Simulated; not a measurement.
# Os/LiH/Al: conductance against the thickness of the layer, part 2 of 7

Aim: the conductance of Os/LiH/Al junctions as the barrier thickens. The lower electrode is Os hcp(0001), the upper one Al fcc(111); the barrier is LiH rock salt(111) (Li and Li faces). In the first transport cell, after relaxation, the nearest pair of electrode and barrier is Os–Li at 2.61 Å, along the normal, at the lower face and Al–Li at 2.71 Å, along the normal, at the upper one. All share a net of side 2.835 Å, which strains the lower electrode by +3.1 %, the upper one by -0.8 % and the barrier by +0.0 %, against typed lattice constants near PBE's. The first steps treat the bulk electrodes alone.

PBE DFT, plane waves, PAW files (the session's first sound run).

So far: The structure; The strained electrode, 2 atoms, electrode Os hcp(0001).

## (3) The strained electrode, 3 atoms, electrode Al fcc(111)

System of this step: Al. Symmetry: R-3m, No. 166, trigonal system. The conventional cell has a = 2.835 Å, b = 2.835 Å, c = 7.035 Å, α = 90.00°, β = 90.00°, γ = 120.00°. Nearest to Al lie 12 Al at 2.83 to 2.86 Å.

The electrode is held to the junction's net and relaxed along the normal; its spacing is used for the ideal lead layers.

Contents of input.yaml:

```yaml
crystal:
  lattice:
    - [2.835, 0.0, 0.0]
    - [-1.4175, 2.4551820197, 0.0]
    - [0.0, 0.0, 7.0347125518]
  atoms:
    - { symbol: Al, position: [0.0, 0.0, 0.0] }
    - { symbol: Al, position: [0.3333333333, 0.6666666667, 0.3333333333] }
    - { symbol: Al, position: [0.6666666667, 0.3333333333, 0.6666666667] }
kpoints:
  mp_grid: { grid: [18, 18, 4] }
scf:
  occupations: { method: fermi_dirac, width: 0.1 }
  max_iter: 150
hamiltonian:
  xc: pbe
relax:
  f_tol: 0.01
  max_steps: 40
  cell: { fix: [a, b, angles] }
```

Run with:

```console
$ dft run input.yaml --threads 4 --pin off --max-ram 10240MiB --backend cpu --events-out ev --progress --plain --runs-dir out
```

Numbers of over 12 decimals in the logs are rounded to 6 here.

The program printed:

```text
[...]
Crystal: 3 atoms, lattice volume = 48.965 Å³
Basis set: ecut = 420 eV, 959 PW (Γ), exchange–correlation on 40×40×96 points (8 copies of the dense FFT grid, shifted against one another)
Bands: 9, of which v1, the nominal top of the filled ones, is band 5 counted from 1 (4 counted from 0)
Symmetry: 36 space group operations
[...]
k-points: 138 of 1296
[...]
SCF iter   1: F=—  HF=-1612.529480 eV  |F-HF|=—  |Δ(HF+E_count)|=         —  Δρ=5.17e-4  dr2=5.62e-5  ethr=1.77e-3  ⟨swp⟩=5.8  Hψ=22300  notcnv=0  defer=23
automatic band count: the SCF goes on with 13 bands, as 9 were too few: the levels above may hold too much charge
[...]
SCF iter   2: F=—  HF=-1612.529583 eV  |F-HF|=—  |Δ(HF+E_count)|=   1.03e-4  Δρ=2.95e-4  dr2=1.99e-5  ethr=6.24e-7  ⟨swp⟩=2.0  Hψ=3314  notcnv=0  defer=24
[...]
SCF iter   6: F=-1612.529613 eV  HF=-1612.529613 eV  |F-HF|=6.82e-13  |Δ(HF+E_count)|=  6.14e-12  Δρ=2.23e-8  dr2=2.45e-13  ethr=1.00e-12  ⟨swp⟩=1.0  Hψ=3884  notcnv=0
SCF 1 converged in 6 iterations: F = -1612.529613 eV  dr2 = 2.45e-13
[...]
relax step   1: F+E_penalty+E_count = -1612.52961326 eV  Δ(F+E_penalty+E_count) = +0.000e0 eV  max|allowed force component| = 2.879e-27 eV/Å  Δτ_max = 0.0000 Å  P = +0.871 GPa  Ω = 48.965 Å³  fix = [a, b, alpha, beta, gamma]  reactions: a +1.618, b +1.618 GPa  (6 SCF iters, dr2 threshold 1.00e-7 eV, accepted)
Crystal: 3 atoms, lattice volume = 48.756 Å³
Basis set: ecut = 420 eV, 947 PW (Γ), exchange–correlation on 40×40×96 points (8 copies of the dense FFT grid, shifted against one another)
Bands: 13, of which v1, the nominal top of the filled ones, is band 5 counted from 1 (4 counted from 0)
[...]
SCF iter   6: F=-1612.530060 eV  HF=-1612.530060 eV  |F-HF|=6.82e-13  |Δ(HF+E_count)|=  9.09e-13  Δρ=3.67e-9  dr2=4.84e-15  ethr=1.00e-12  ⟨swp⟩=1.0  Hψ=4141  notcnv=0
SCF 2 converged in 6 iterations: F = -1612.530060 eV  dr2 = 4.84e-15
relax step   2: F+E_penalty+E_count = -1612.53005969 eV  Δ(F+E_penalty+E_count) = -4.464e-4 eV  max|allowed force component| = 2.409e-27 eV/Å  Δτ_max = 0.0000 Å  P = +1.219 GPa  Ω = 48.756 Å³  energy of the carried Pulay correction = +9.591e-5 eV  fix = [a, b, alpha, beta, gamma]  reactions: a +1.783, b +1.783 GPa  (6 SCF iters, dr2 threshold 3.00e-7 eV, accepted)
Crystal: 3 atoms, lattice volume = 48.782 Å³
[...]
SCF iter   6: F=-1612.530055 eV  HF=-1612.530055 eV  |F-HF|=4.55e-13  |Δ(HF+E_count)|=  2.27e-13  Δρ=5.99e-9  dr2=1.13e-14  ethr=1.00e-12  ⟨swp⟩=1.0  Hψ=4140  notcnv=0
SCF 3 converged in 6 iterations: F = -1612.530055 eV  dr2 = 1.13e-14
relax step   3: F+E_penalty+E_count = -1612.53005481 eV  Δ(F+E_penalty+E_count) = +4.878e-6 eV  max|allowed force component| = 2.378e-27 eV/Å  Δτ_max = 0.0000 Å  P = +1.175 GPa  Ω = 48.782 Å³  energy of the carried Pulay correction = +8.390e-5 eV  fix = [a, b, alpha, beta, gamma]  reactions: a +1.762, b +1.762 GPa  (6 SCF iters, dr2 threshold 1.99e-8 eV, accepted)
[...]
SCF iter   8: F=-1612.529973 eV  HF=-1612.529973 eV  |F-HF|=2.27e-13  |Δ(HF+E_count)|=  2.27e-13  Δρ=1.80e-9  dr2=1.20e-15  ethr=1.00e-12  ⟨swp⟩=2.0  Hψ=4760  notcnv=0
SCF 4 converged in 8 iterations: F = -1612.529973 eV  dr2 = 1.20e-15
relax step   4: F+E_penalty+E_count = -1612.52997297 eV  Δ(F+E_penalty+E_count) = +8.184e-5 eV  max|allowed force component| = 3.496e-27 eV/Å  Δτ_max = 0.0000 Å  P = +1.172 GPa  Ω = 48.782 Å³  fix = [a, b, alpha, beta, gamma]  reactions: a +1.761, b +1.761 GPa  stress off target by 5.73e-3 GPa on what of the cell is left free  SCF on the basis re-selected at this cell (its energy is not comparable with the rows above)  (8 SCF iters)
basis re-selected at this cell: Δ(F+E_penalty+E_count) = +8.184e-5 eV, ΔP = -0.002 GPa vs the last step (what re-selecting the basis moved, of the pressure what is left beyond the Pulay correction that the steps carried, after the strain that the cell walked since its last selection, with what the two solves' SCF thresholds leave and, on support functions, any second-order correction that the steps lacked; it is no m [...]
SCF converged after 8 iterations
Free energy (F): -1612.529973 eV
[...]
Internal energy: -1612.491293 eV  (E = F + TS)
E sigma→0 (E₀):  -1612.510633 eV
Entropy (-TS):   -0.038680 eV (-12.893 meV/atom)
Fermi energy:    8.100079 eV
[...]
--- Stress (GPa, compression-positive) ---
        1.761180      -0.000000       0.000000
       -0.000000       1.761180      -0.000000
        0.000000      -0.000000      -0.005727
  P = ⅓ Tr σ = 1.1722 GPa (11.722 kbar)
--- Relaxed structure (3 steps of the walk, 3 accepted, 1 SCFs on fresh bases) ---
[...]
cell:  # Å, volume = 48.7825 Å³
    - [2.835000, 0, 0]
    - [-1.417500, 2.455182, 0]
    - [0, 0, 7.008530]
  atoms:
    - { symbol: Al, position: [0, 0, 0] }
    - { symbol: Al, position: [0.333333, 0.666667, 0.333333] }
    - { symbol: Al, position: [0.666667, 0.333333, 0.666667] }
```

It took 4.1 s on 4 threads of Arm Neoverse V2, shared host; peak memory 0.37 GiB.

Relaxation path:

| step | energy less that of the first step (eV) | largest force component (eV/Å) | pressure (GPa) | volume (Å³) |
| --- | --- | --- | --- | --- |
| 1 | 0.0000 | 0.0000 | 0.87 | 48.96 |
| 2 | -0.0004 | 0.0000 | 1.22 | 48.76 |
| 3 | -0.0004 | 0.0000 | 1.17 | 48.78 |
| 4* | -0.0004 | 0.0000 | 1.17 | 48.78 |

Relaxation steps marked * repeat the geometry before them on a plane-wave basis chosen anew for their cell, so energy and pressure can jump there.

The run keeps the 36 symmetry operations that it works with, so distortions that break them were not tested.

| conventional cell, symmetrised | before | after | change |
| --- | --- | --- | --- |
| a (Å) | 2.835 | 2.835 | -0.0 % |
| b (Å) | 2.835 | 2.835 | -0.0 % |
| c (Å) | 7.035 | 7.009 | -0.4 % |
| volume (Å³/atom) | 16.32 | 16.26 | -0.4 % |

Final coordinates:

```xyz
3
Lattice="2.8350 0.0000 0.0000 -1.4175 2.4552 0.0000 0.0000 0.0000 7.0085" Properties=species:S:1:pos:R:3 pbc="T T T"
Al    0.0000    0.0000    0.0000
Al    0.0000    1.6368    2.3362
Al    1.4175    0.8184    4.6724
```

This step gave:

| Property | Result |
| --- | --- |
| free energy | -1612.5300 eV |
| Fermi energy | 8.100 eV |
| pressure | 1.172 GPa |

The cell shrank by 0.4 % in volume.

## (4) Relaxing the interfaces

System of this step: Os/LiH/Al. The cell holds 17 atoms: 4 Os, 5 Li, 4 H and 4 Al. Cell: a = 2.835 Å, b = 2.835 Å, c = 43.990 Å, α = 90.0°, β = 90.0°, γ = 120.0°. Vacuum lies along c.

The starting distances are typed guesses, too rough for a quantity that is exponential in distance. A short slab in vacuum serves: only the barrier and the layers next to it are taken over, and later cells can add or drop layers in the barrier's middle. The dipole correction removes the field that unlike faces would set up across the vacuum.

Contents of input.yaml:

```yaml
crystal:
  lattice:
    - [2.835, 0.0, 0.0]
    - [-1.4175, 2.4551820197, 0.0]
    - [0.0, 0.0, 43.99037256]
  atoms:
    - { symbol: Os, position: [0.33333333, 0.66666667, 0.1818579733] }
    - { symbol: Os, position: [0.0, 0.0, 0.230230851] }
    - { symbol: Os, position: [0.33333333, 0.66666667, 0.2786037286] }
    - { symbol: Os, position: [0.0, 0.0, 0.3269766062] }
    - { symbol: Li, position: [0.0, 0.0, 0.3899449295] }
    - { symbol: H, position: [0.33333333, 0.66666667, 0.4162627257] }
    - { symbol: Li, position: [0.66666667, 0.33333333, 0.4425805219] }
    - { symbol: H, position: [0.0, 0.0, 0.4688983181] }
    - { symbol: Li, position: [0.33333333, 0.66666667, 0.4952161143] }
    - { symbol: H, position: [0.66666667, 0.33333333, 0.5215339106] }
    - { symbol: Li, position: [0.0, 0.0, 0.5478517068] }
    - { symbol: H, position: [0.33333333, 0.66666667, 0.574169503] }
    - { symbol: Li, position: [0.66666667, 0.33333333, 0.6004872992] }
    - { symbol: Al, position: [0.66666667, 0.33333333, 0.6582272057] }
    - { symbol: Al, position: [0.0, 0.0, 0.711532146] }
    - { symbol: Al, position: [0.33333333, 0.66666667, 0.7648370863] }
    - { symbol: Al, position: [0.66666667, 0.33333333, 0.8181420267] }
kpoints:
  mp_grid: { grid: [12, 12, 1] }
scf:
  occupations: { method: fermi_dirac, width: 0.1 }
  max_iter: 150
hamiltonian:
  xc: pbe
efield:
  axis: 3
  dipole_correction: true
relax:
  f_tol: 0.04
  max_steps: 60
output:
  forces: true
```

The program printed:

```text
[...]
Crystal: 17 atoms, lattice volume = 306.192 Å³
Basis set: ecut = 420 eV, 6063 PW (Γ), exchange–correlation on 40×40×600 points (8 copies of the dense FFT grid, shifted against one another)
Bands: 65, of which v1, the nominal top of the filled ones, is band 48 counted from 1 (47 counted from 0)
Symmetry: 6 space group operations
[...]
k-points: 19 of 144 (time reversal used)
[...]
SCF iter   1: F=—  HF=-48775.636064 eV  |F-HF|=—  |Δ(HF+E_count)|=         —  Δρ=8.55e-3  dr2=2.10e1  ethr=1.77e-3  p=0.076 e·Å  D=4.47e-2 V/Å  ΔV_dip=-1.97 eV  dr2_dipole=3.27e1  V_vac-E_F(+/−)=3.66/5.64 eV  ⟨swp⟩=10.5  Hψ=6420  notcnv=0  defer=15
efield: sawtooth ramp at fractional position 0.9500 (placed from the atoms, in the widest stretch of the axis that holds none; the zero of the levels goes with the place), width 0.1000; the density the first Hamiltonian is built on has a dipole p = 0.076 e·Å; the dipole correction subtracts the counter field D = 4.47e-2 V/Å, which shifts the + side's vacuum level by -1.97 eV against the − side's; the planar-averaged density in the ramp window peaks in size at 2.2e-4 e/Å³
[...]
SCF iter   2: F=—  HF=-48775.525466 eV  |F-HF|=—  |Δ(HF+E_count)|=   1.11e-1  Δρ=2.95e-3  dr2=3.23e-1  ethr=1.77e-3  p=0.044 e·Å  D=2.63e-2 V/Å  ΔV_dip=-1.16 eV  dr2_dipole=5.85e-7  V_vac-E_F(+/−)=4.15/5.30 eV  ⟨swp⟩=2.6  Hψ=1599  notcnv=0  defer=39
[...]
SCF iter   6: F=-48775.508597 eV  HF=-48775.508601 eV  |F-HF|=3.54e-6  |Δ(HF+E_count)|=   2.21e-6  Δρ=2.90e-5  dr2=5.95e-6  ethr=4.21e-8  p=0.045 e·Å  D=2.66e-2 V/Å  ΔV_dip=-1.17 eV  dr2_dipole=9.76e-8  V_vac-E_F(+/−)=4.13/5.30 eV  ⟨swp⟩=5.0  Hψ=4014  notcnv=0
WARN: efield: at this solve's end the planar-averaged density reaches 1.25e-5 e/Å³ inside the ramp window [0.9273, 0.0727] (bound 1e-5 e/Å³); by the running means of the window's planes the mean density over a ramp is at most 1.00e-5 e/Å³, which is held to the bound (the quickstart, § The vacuum guard, A window that rings); the window's nearer edge stands 4.80 Å from this solve's nearest atom along the axis. Its work [...]
SCF 1 converged in 6 iterations: F = -48775.508597 eV  dr2 = 5.95e-6
[...]
relax step   1: F+E_penalty+E_count = -48775.50859733 eV  Δ(F+E_penalty+E_count) = +0.000e0 eV  max|allowed force component| = 7.103e-1 eV/Å  Δτ_max = 0.0000 Å  (6 SCF iters, dr2 threshold 4.00e-5 eV, accepted)
[...]
SCF iter   1: F=—  HF=-48775.662821 eV  |F-HF|=—  |Δ(HF+E_count)|=         —  Δρ=1.07e-2  dr2=5.52e0  ethr=3.10e-3  p=0.045 e·Å  D=2.66e-2 V/Å  ΔV_dip=-1.17 eV  dr2_dipole=7.15e-2  V_vac-E_F(+/−)=4.14/5.31 eV  ⟨swp⟩=4.6  Hψ=3286  notcnv=0  defer=16
efield: sawtooth ramp at fractional position 0.9500 (handed on by an earlier solve), width 0.1000; the density the first Hamiltonian is built on has a dipole p = 0.045 e·Å; the dipole correction subtracts the counter field D = 2.66e-2 V/Å, which shifts the + side's vacuum level by -1.17 eV against the − side's; the planar-averaged density in the ramp window peaks in size at 1.3e-5 e/Å³
[...]
SCF iter   2: F=—  HF=-48775.585273 eV  |F-HF|=—  |Δ(HF+E_count)|=   7.75e-2  Δρ=3.77e-3  dr2=2.30e-1  ethr=3.10e-3  p=0.035 e·Å  D=2.05e-2 V/Å  ΔV_dip=-0.90 eV  dr2_dipole=1.58e-2  V_vac-E_F(+/−)=4.14/5.05 eV  ⟨swp⟩=2.0  Hψ=1614  notcnv=0  defer=23
[...]
SCF iter   6: F=-48775.556534 eV  HF=-48775.556556 eV  |F-HF|=2.18e-5  |Δ(HF+E_count)|=   1.87e-5  Δρ=5.79e-5  dr2=3.03e-5  ethr=3.32e-8  p=0.040 e·Å  D=2.38e-2 V/Å  ΔV_dip=-1.05 eV  dr2_dipole=8.70e-6  V_vac-E_F(+/−)=4.11/5.16 eV  ⟨swp⟩=3.1  Hψ=4447  notcnv=0
SCF 2 converged in 6 iterations: F = -48775.556534 eV  dr2 = 3.03e-5
relax step   2: F+E_penalty+E_count = -48775.55653400 eV  Δ(F+E_penalty+E_count) = -4.794e-2 eV  max|allowed force component| = 8.459e-1 eV/Å  Δτ_max = 0.1944 Å  (6 SCF iters, dr2 threshold 3.15e-5 eV, accepted)
[...]
SCF iter   5: F=-48775.606374 eV  HF=-48775.606392 eV  |F-HF|=1.79e-5  |Δ(HF+E_count)|=   1.12e-5  Δρ=3.66e-5  dr2=2.24e-5  ethr=4.71e-8  p=0.043 e·Å  D=2.53e-2 V/Å  ΔV_dip=-1.11 eV  dr2_dipole=9.55e-7  V_vac-E_F(+/−)=4.11/5.22 eV  ⟨swp⟩=5.1  Hψ=4102  notcnv=0
[...]
SCF 3 converged in 5 iterations: F = -48775.606374 eV  dr2 = 2.24e-5
relax step   3: F+E_penalty+E_count = -48775.60637409 eV  Δ(F+E_penalty+E_count) = -4.984e-2 eV  max|allowed force component| = 1.535e-1 eV/Å  Δτ_max = 0.0920 Å  (5 SCF iters, dr2 threshold 4.47e-5 eV, accepted)
SCF iter   1: F=—  HF=-48775.610014 eV  |F-HF|=—  |Δ(HF+E_count)|=         —  Δρ=1.16e-3  dr2=3.58e-2  ethr=6.89e-5  p=0.043 e·Å  D=2.53e-2 V/Å  ΔV_dip=-1.11 eV  dr2_dipole=2.24e-2  V_vac-E_F(+/−)=4.11/5.22 eV  ⟨swp⟩=2.3  Hψ=2456  notcnv=0  defer=36
efield: sawtooth ramp at fractional position 0.9532 (placed anew in the vacuum of the place that an earlier solve handed on: the zero of the levels moves with the ramp), width 0.1000; the density the first Hamiltonian is built on has a dipole p = 0.043 e·Å; the dipole correction subtracts the counter field D = 2.53e-2 V/Å, which shifts the + side's vacuum level by -1.11 eV against the − side's; the planar-averaged density in the ramp window peaks in size at 1.4e-5 e/Å³
[...]
SCF iter   2: F=—  HF=-48775.609452 eV  |F-HF|=—  |Δ(HF+E_count)|=   5.62e-4  Δρ=4.80e-4  dr2=2.99e-3  ethr=3.77e-5  p=0.044 e·Å  D=2.57e-2 V/Å  ΔV_dip=-1.13 eV  dr2_dipole=3.46e-4  V_vac-E_F(+/−)=4.11/5.24 eV  ⟨swp⟩=1.2  Hψ=1432  notcnv=0  defer=36
[...]
SCF iter   7: F=-48775.608940 eV  HF=-48775.608940 eV  |F-HF|=5.75e-9  |Δ(HF+E_count)|=   1.59e-7  Δρ=2.10e-6  dr2=2.49e-8  ethr=1.05e-10  p=0.043 e·Å  D=2.57e-2 V/Å  ΔV_dip=-1.13 eV  dr2_dipole=1.16e-8  V_vac-E_F(+/−)=4.10/5.23 eV  ⟨swp⟩=5.0  Hψ=4127  notcnv=0
SCF 4 converged in 7 iterations: F = -48775.608940 eV  dr2 = 2.49e-8
relax step   4: F+E_penalty+E_count = -48775.60893984 eV  Δ(F+E_penalty+E_count) = -2.566e-3 eV  max|allowed force component| = 2.326e-2 eV/Å  Δτ_max = 0.0198 Å  (7 SCF iters, accepted)
SCF converged after 7 iterations
Free energy (F): -48775.608940 eV
[...]
Internal energy: -48775.398299 eV  (E = F + TS)
E sigma→0 (E₀):  -48775.503619 eV
Entropy (-TS):   -0.210641 eV (-12.391 meV/atom)
Fermi energy:    5.779217 eV
Dipole field:    D = 0.025565 V/Å  (p = 0.043259 e·Å, saw-weighted, corrected)
Work function:   Φ+ = 4.1056 eV   Φ− = 5.2304 eV
Levels:          The Fermi level and band energies are counted from a zero that moves with the ramp; work functions are not
[...]
--- Forces (eV/Å), atoms counted from 1 ---
  atom   1  Os    -0.00000000     0.00000000    -0.00083412
  atom   2  Os     0.00000000     0.00000000     0.01220162
  atom   3  Os     0.00000000    -0.00000000    -0.01757044
  atom   4  Os     0.00000000     0.00000000     0.00847561
  atom   5  Li     0.00000000     0.00000000    -0.02325995
  atom   6  H      0.00000000     0.00000000     0.02249241
  atom   7  Li     0.00000000    -0.00000000    -0.01710632
  atom   8  H      0.00000000     0.00000000     0.01854054
  atom   9  Li    -0.00000000    -0.00000000    -0.01747714
  atom  10  H      0.00000000     0.00000000     0.01981882
  atom  11  Li     0.00000000    -0.00000000    -0.01689475
  atom  12  H      0.00000000     0.00000000     0.01864331
  atom  13  Li     0.00000000    -0.00000000    -0.01319214
  atom  14  Al     0.00000000    -0.00000000     0.00415812
  atom  15  Al     0.00000000    -0.00000000     0.00080124
  atom  16  Al     0.00000000     0.00000000    -0.00091989
  atom  17  Al     0.00000000     0.00000000     0.00217378
  max |Σ_I F_I| component: 5.07e-5 eV/Å
--- Relaxed structure (4 steps of the walk, 4 accepted, 0 SCFs on fresh bases) ---
  F+E_penalty+E_count = -48775.60893984 eV   max|allowed force component| = 2.326e-2 eV/Å
  atoms:
    - { symbol: Os, position: [0.333333, 0.666667, 0.185576] }
    - { symbol: Os, position: [3.0476710498659746e-17, 2.6827188085112143e-17, 0.232536] }
    - { symbol: Os, position: [0.333333, 0.666667, 0.281055] }
    - { symbol: Os, position: [3.0476710498659746e-17, 2.6827188085112136e-17, 0.328384] }
    - { symbol: Li, position: [3.0476710498659746e-17, 2.6827188085112136e-17, 0.387734] }
    - { symbol: H, position: [0.333333, 0.666667, 0.414293] }
    - { symbol: Li, position: [0.666667, 0.333333, 0.440441] }
    - { symbol: H, position: [3.0476710498659746e-17, 2.6827188085112136e-17, 0.467213] }
    - { symbol: Li, position: [0.333333, 0.666667, 0.492883] }
    - { symbol: H, position: [0.666667, 0.333333, 0.519880] }
    - { symbol: Li, position: [3.0476710498659746e-17, 2.6827188085112136e-17, 0.545354] }
    - { symbol: H, position: [0.333333, 0.666667, 0.573037] }
    - { symbol: Li, position: [0.666667, 0.333333, 0.598060] }
    - { symbol: Al, position: [0.666667, 0.333333, 0.659715] }
    - { symbol: Al, position: [3.0476710498659746e-17, 2.6827188085112136e-17, 0.713517] }
    - { symbol: Al, position: [0.333333, 0.666667, 0.766881] }
    - { symbol: Al, position: [0.666667, 0.333333, 0.820795] }
```

Elapsed: 23 s, on 4 threads; peak memory 0.9 GiB.

The steps of the relaxation:

| step | energy less that of the first step (eV) | largest force component (eV/Å) |
| --- | --- | --- |
| 1 | 0.0000 | 0.7103 |
| 2 | -0.0479 | 0.8459 |
| 3 | -0.0978 | 0.1535 |
| 4 | -0.1003 | 0.0233 |

The run keeps the 6 symmetry operations that it works with, so distortions that break them were not tested.

The atoms that moved most (Å):

| atom | dx | dy | dz | length |
| --- | --- | --- | --- | --- |
| Os1 | 0.000 | 0.000 | 0.164 | 0.164 |
| Al17 | 0.000 | 0.000 | 0.117 | 0.117 |
| Li11 | 0.000 | 0.000 | -0.110 | 0.110 |
| Os3 | 0.000 | 0.000 | 0.108 | 0.108 |
| Li13 | 0.000 | 0.000 | -0.107 | 0.107 |
| Li9 | 0.000 | 0.000 | -0.103 | 0.103 |
| Os2 | 0.000 | 0.000 | 0.101 | 0.101 |
| Li5 | 0.000 | 0.000 | -0.097 | 0.097 |

Final coordinates:

```cif
data_structure
_symmetry_space_group_name_H-M 'P 1'
_symmetry_Int_Tables_number 1
_cell_length_a 2.8350
_cell_length_b 2.8350
_cell_length_c 43.9904
_cell_angle_alpha 90.000
_cell_angle_beta 90.000
_cell_angle_gamma 120.000
_cell_volume 306.19
loop_
_atom_site_label
_atom_site_type_symbol
_atom_site_fract_x
_atom_site_fract_y
_atom_site_fract_z
_atom_site_occupancy
Os1 Os 0.33333 0.66667 0.18558 1
Os2 Os 0.00000 0.00000 0.23254 1
Os3 Os 0.33333 0.66667 0.28105 1
Os4 Os 0.00000 0.00000 0.32838 1
Li5 Li 0.00000 0.00000 0.38773 1
H6 H 0.33333 0.66667 0.41429 1
Li7 Li 0.66667 0.33333 0.44044 1
H8 H 0.00000 0.00000 0.46721 1
Li9 Li 0.33333 0.66667 0.49288 1
H10 H 0.66667 0.33333 0.51988 1
Li11 Li 0.00000 0.00000 0.54535 1
H12 H 0.33333 0.66667 0.57304 1
Li13 Li 0.66667 0.33333 0.59806 1
Al14 Al 0.66667 0.33333 0.65971 1
Al15 Al 0.00000 0.00000 0.71352 1
Al16 Al 0.33333 0.66667 0.76688 1
Al17 Al 0.66667 0.33333 0.82080 1
```

This step gave:

- free energy: -48775.6089 eV
- Fermi energy: 5.779 eV

The largest force component on a free atom ends at 0.023 eV/Å. At one or more of this run's solves the program warned of density in the dipole ramp over its bound, where dipole, forces and levels can be off.

(Part 2 of 7 ends here.)

[Logs are printed without paths, hosts, clocks, repeated set-up lines and the standing remarks that a program may print on its own settings, such as how far it seeks lower states.]

[Hosts, paths, dates, database ids (printed as entryN), source tags and the programs' standing remarks are cut or masked in the printed files.]
